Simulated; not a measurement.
## Polymorphs of RbSi2

Method: DFT PBE, scalar-relativistic, plane waves, PAW. Settings: cutoff 420 eV, Γ-centred meshes spaced at most about 0.3 Å⁻¹, and about 0.25 Å⁻¹ or finer for metals (2π included), Gaussian smearing. No spin polarisation.

The zero of energy is the elements' standard structures at the same level; no fitted shifts are applied.

These are static total energies at zero pressure. Larger cells and other orderings weren't all tried, so the list isn't exhaustive. The k mesh leaves some 4 meV/atom of noise in the energy of each metallic cell.

Invented guesses were relaxed alike, and ends that match in structure were merged. ΔE counts from the first row. Coordination counts Si atoms around Rb (those within 1.25 times the shortest such distance or 1.15 times the sum of covalent radii; a plus sign parts nearer from farther groups). The ends were matched against large subsets of the Crystallography Open Database and the Materials Project, so a missing match doesn't prove that a structure is unreported.

```tsv
#	reached from	type and space group	atoms	Å³/atom	coordination	ΔE (meV/atom)	gap on mesh (eV)	in databases	checks
1	SrGe2 type (P-3m1)	P-3m1 (No. 164)	3	27.5	Rb 6+6	0	0.00	no match	no imaginary mode on a 2×2×1 q mesh
2	3R molybdenite type (R3m)	R3m (No. 160)	3	28.2	Rb 10	30	0.00	no match	-
3	random cell	P6/mmm (No. 191)	3	27.3	Rb 12	39	0.00	no match	-
4	ThSi2 type (I4_1/amd)	ThSi2, I4_1/amd (No. 141)	6	27.4	Rb 12	307	0.00	no match	-
5	random cell with space group I4_1md	I4_1md (No. 109)	6	23.9	Rb 12	350	0.00	no match	-
6	ZrCr2 type (Fd-3m)	cubic Laves (C15), Fd-3m (No. 227)	6	22.5	Rb 12	382	0.00	no match	-
7	Ga2Cu type (P4/mmm)	P4/mmm (No. 123)	3	23.3	Rb 8	534	0.00	no match	-
8	CuI2 type (P4/mmm)	P4/mmm (No. 123)	3	42.6	Rb 4	1339	0.00	no match	-
9	PbO2 type (Fm-3m)	fluorite, Fm-3m (No. 225)	3	32.1	Rb 8	1509	0.00	no match	-
10	anti-cuprite type (Pn-3m)	anti-cuprite, Pn-3m (No. 224)	6	62.2	Rb 4	2489	0.00	no match	-
```

The lowest: Space group P-3m1 (No. 164), trigonal, a = 3.970 Å, c = 6.052 Å. Rb has 6 Si at 3.56 Å, 6 Rb at 3.97 Å and 6 Si at 4.05 Å; Si has 3 Si at 2.37 Å, 3 Rb at 3.56 Å, 6 Si at 3.97 Å and 3 Rb at 4.05 Å. Its energy over the elements is +0.06 eV/atom. A positive value: parting into the elements would lower its energy. An observed structure of this formula, if there is one, may be missing.

```xyz
3
Lattice="3.9702 0.0000 0.0000 -1.9851 3.4383 0.0000 0.0000 0.0000 6.0519" Properties=species:S:1:pos:R:3 pbc="T T T"
Rb    0.0000    0.0000    0.0000
Si    0.0000    2.2922    2.7176
Si    1.9851    1.1461    3.3343
```

The second: Space group R3m (No. 160), trigonal, a = 3.957 Å, c = 18.749 Å. Around Rb lie 7 Si at 3.51–3.71 Å, 6 Rb at 3.96 Å and 3 Si at 4.04 Å; Si on its first site is surrounded by 3 Si at 2.38 Å and 4 Rb at 3.51–3.58 Å; Si on its second site is surrounded by 3 Si at 2.38 Å, 3 Rb at 3.71 Å, 6 Si at 3.96 Å and 3 Rb at 4.04 Å. Counting Si atoms around Rb, the first has Rb 6+6 and the second has Rb 10. The first and the second both hold Si–Si nets. Shaken at random and relaxed again, row 1 came back. Cells without such a test can be saddle points.

```
CELL_PARAMETERS angstrom
1.97830 1.14217 6.24950
-1.97830 1.14217 6.24950
0.00000 -2.28434 6.24950
ATOMIC_POSITIONS crystal
Rb 0.00447 0.00447 0.00447
Si 0.81337 0.81337 0.81337
Si 0.51546 0.51546 0.51546
```

Some types were kept out of the candidates beforehand, so the set may lack a known form.
